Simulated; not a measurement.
# NiAs-type ReBi

The computed numbers are results of PBE, scalar-relativistic (no spin polarisation) in a plane-wave PAW code at 420 eV, 10×10×6 k-mesh, Gaussian smearing of 0.05 eV; PAW files: the program's generated set soft_2.

```cif
data_structure
_symmetry_space_group_name_H-M 'P 1'
_symmetry_Int_Tables_number 1
_cell_length_a 4.5612
_cell_length_b 4.5612
_cell_length_c 5.0534
_cell_angle_alpha 90.000
_cell_angle_beta 90.000
_cell_angle_gamma 120.000
_cell_volume 91.05
loop_
_atom_site_label
_atom_site_type_symbol
_atom_site_fract_x
_atom_site_fract_y
_atom_site_fract_z
_atom_site_occupancy
Re1 Re 0.00000 0.00000 0.00000 1
Re2 Re 0.00000 0.00000 0.50000 1
Bi1 Bi 0.33333 0.66667 0.25000 1
Bi2 Bi 0.66667 0.33333 0.75000 1
```

The structure was built from a prototype; whether the compound forms in it isn't claimed.

The geometry was relaxed with PBE and stays fixed; the gap of the first row includes a band path, the others are on their meshes. A negative pressure means that the level wants a smaller cell.

```tsv
level	k-mesh	gap (eV)	P (GPa)	rough cost (core-min)
PBE	10×10×6	metal	0.0	–
```

(1) Give the gap and the pressure for PBEsol (10×10×6).

(2) And under PBE with spin–orbit coupling (10×10×6): gap, pressure?

(3) Give the gap and the pressure for LDA (10×10×6).

(4) Give the gap and the pressure for r²SCAN (10×10×6, 500 eV).

Answers:

(1) Gap zero (metallic), pressure -5.1 GPa; cost about 10 core-seconds.

(2) Gap zero (metallic), pressure 0.6 GPa; cost of the order of 90 core-seconds.

(3) Gap zero (metallic), pressure -7.7 GPa; cost about 9 core-seconds.

(4) Gap zero (metallic), pressure -3.1 GPa; cost about 30 core-seconds.

**Reading the ladder.**

To first order a pressure P at this geometry moves the equilibrium volume by ΔV/V ≈ P/B0, with B0 = 120 GPa from PBE's equation of state: PBE with spin–orbit coupling 0.62/120.2 = +0.5 %, about 22.9 Å³/atom; r²SCAN −3.08/120.2 = −2.6 %, about 22.2 Å³/atom; PBEsol −5.14/120.2 = −4.3 %, about 21.8 Å³/atom; LDA −7.75/120.2 = −6.4 %, about 21.3 Å³/atom (from 22.76). These are estimates, not relaxations, and those over 6 % overshoot where the cell shrinks, since it stiffens.

The pressures rise from LDA over PBEsol to PBE. The gradient terms favour an uneven density and so weaken the binding; PBEsol's are smaller than PBE's, and LDA has none.

Pressures are a third of the stress tensor's trace; costs are rough, on shared cores (Arm Neoverse V2).
